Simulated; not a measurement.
# Two states of Cu2SnS4

```xyz
7
Lattice="0.0006 5.5334 -0.0025 5.5368 0.0006 0.0020 2.7668 2.7694 -5.3938" Properties=species:S:1:pos:R:3 pbc="T T T"
Sn    2.5615    2.9683   -0.0970
Cu    5.5935    2.7762   -2.6105
Cu    2.8886    5.5619   -2.8857
S     4.0765    4.0321   -1.5389
S     7.1515    4.2107   -4.1433
S     1.4348    1.4098   -1.6121
S     4.0235    6.7049   -4.0226
```

Level: r2SCAN, with U_eff = 5.29 eV on Cu d, V = 0.7 eV between Cu d and S p within 2.366 Å (all-electron-ortho-atomic projectors); 500 eV; 4×4×4 (shifted by 0.5, 0, 0 steps) mesh; gaussian occupations (width 0.0799 eV); the program, fixed geometry.

State A: no moments (no spin polarisation). State B: S5 down (collinear spin).

Question: Which state is lower, and how do they differ?

Answer: State B is lower by 10.7 meV an atom at zero smearing; in free energy at this smearing B lies -9.7 meV an atom from A.

```tsv
state	free energy (meV/atom)	largest moment in a small sphere (μB)	net moment (μB/cell)	gap on mesh (eV)	pressure (GPa)	largest force (eV/Å)
A	9.7	0.00	0.00	metal	1.4	4.04
B	0.0	0.37	1.91	metal	1.9	4.07
```

Origin: a cell with a point defect, so it need not be a known compound. Caveats: the k mesh is coarse if the cell is a metal; atoms or cell far from equilibrium.

Time and hardware: of two timed runs behind this (inputs of 7 atoms), the shorter took 37 s of wall time and the longer 96 s, on one thread of AMD EPYC 9R45 (Zen 5). Launch command: `dft run input.yaml --threads 1 --pin off --max-ram 2560MiB --backend cpu --events-out ev --progress --plain --runs-dir out`. The hosts were shared with other jobs. The program was a development build.
